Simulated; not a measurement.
**zincblende-structured TbN**

Level of theory: DFT, PBE+U (U_eff = 6 eV on Tb 4f), scalar-relativistic, collinear spin; plane waves to 420 eV with PAW datasets, Γ-centred 8×8×8 mesh, 0.05 eV Gaussian smearing. The datasets are the program's generated set soft_2.

```
Tb N
1.0
     0.00000    2.65114    2.65114
     2.65114    0.00000    2.65114
     2.65114    2.65114    0.00000
Tb N
1 1
Direct
  0.00000 0.00000 0.00000
  0.25000 0.25000 0.25000
```

The start was a prototype's sites filled with these elements. The Crystallography Open Database lists the compound in space group Fm-3m (rock salt), so this is a trial structure.

Magnetic state: ferromagnetic, site spin moments Tb 5.91; N -0.07 μB.

**Question.** Which orbitals make up the states within about 0.6 eV of each band edge?

**Answer.** Valence edge: N 2p 82 %, Tb 5d 12 %. Conduction edge: Tb 5d 85 %. Shares are among the projected shells; the gap is 1.95 eV.

Density of states (tetrahedra, averaged over 0.4 eV; states/eV per cell of 2 atoms; energy in eV from the Fermi level; projections on Löwdin-orthogonalised atomic orbitals, summed over sites):

```tsv
E	total	Tb 4f down	N 2p	Tb 5d up	Tb 5d down	Tb 6s
-4.05	0.1	0.0	0.0	0.0	0.0	0.0
-3.65	1.3	0.6	0.4	0.1	0.1	0.0
-3.25	2.5	1.1	0.7	0.3	0.1	0.1
-2.85	2.3	0.5	0.9	0.3	0.3	0.1
-2.45	2.9	0.1	1.7	0.4	0.5	0.1
-2.05	4.1	0.1	2.7	0.6	0.5	0.1
-1.65	2.4	0.1	1.7	0.2	0.2	0.1
-1.25	1.8	0.0	1.5	0.1	0.1	0.0
-0.85	0.1	0.0	0.1	0.0	0.0	0.0
-0.45	0.0	0.0	0.0	0.0	0.0	0.0
-0.05	0.0	0.0	0.0	0.0	0.0	0.0
0.35	0.0	0.0	0.0	0.0	0.0	0.0
0.75	0.0	0.0	0.0	0.0	0.0	0.0
1.15	0.5	0.0	0.0	0.4	0.0	0.0
1.55	1.0	0.0	0.1	0.3	0.4	0.0
1.95	0.9	0.0	0.1	0.3	0.4	0.1
2.35	1.0	0.1	0.1	0.3	0.3	0.1
2.75	1.4	0.5	0.1	0.3	0.2	0.1
3.15	7.5	6.5	0.2	0.4	0.3	0.1
3.55	8.9	6.9	0.5	1.0	0.3	0.1
3.95	2.3	0.5	0.4	0.7	0.5	0.1
4.35	2.4	0.1	0.4	0.8	0.9	0.0
4.75	1.2	0.0	0.1	0.7	0.3	0.0
5.15	1.4	0.0	0.1	0.5	0.7	0.0
```

Formal charges Tb³⁺, N³⁻ leave Tb³⁺ with an open 4f⁸ shell. A part-filled shell gives a gap only if something splits it: here the Hubbard U pushes the occupied f orbitals down and the empty ones up, perhaps past the metal's d band, and the gap is 1.95 eV.

Crossing the gap moves an electron from the anion's filled p shell to the metal's empty orbitals, as in polar semiconductors.

Hund's first rule gives Tb³⁺ with 8 f electrons 6 unpaired spins, a spin moment of 6 μB; the run has 5.91 μB on Tb (atomic spheres) and 8.04 f electrons on orthogonalised orbitals. The moment is close to the ion's, so in this run the shell is localised and nearly fully polarised. Without spin–orbit coupling the orbital moment, which adds to the spin in such a shell (free ion: L = 3 beside 2S = 6), is missing, so this isn't the moment that neutrons would see.

With a Hubbard U or exact exchange the result depends on the state in which the open shell ends, and a lower one can't be excluded. Scalar-relativistic only: spin–orbit splittings of the heavy atoms' levels are missing. Site moments are of spin, integrated over atomic spheres. The moments were started parallel, and the real magnetic order may be another.

A lower state of the open shells can't be excluded, and forces and pressures are less sure for it.

Cost: the run behind this (2 atoms in its input, 2 SCF iterations) took 19 s of wall time on 2 threads of Arm Neoverse V2, with a peak memory of 0.39 GiB. Launch command: `dft run input.yaml --threads 2 --pin off --max-ram 2662MiB --backend cpu --events-out ev --progress --plain --runs-dir out`. The host was shared with other jobs. The program was a development build.
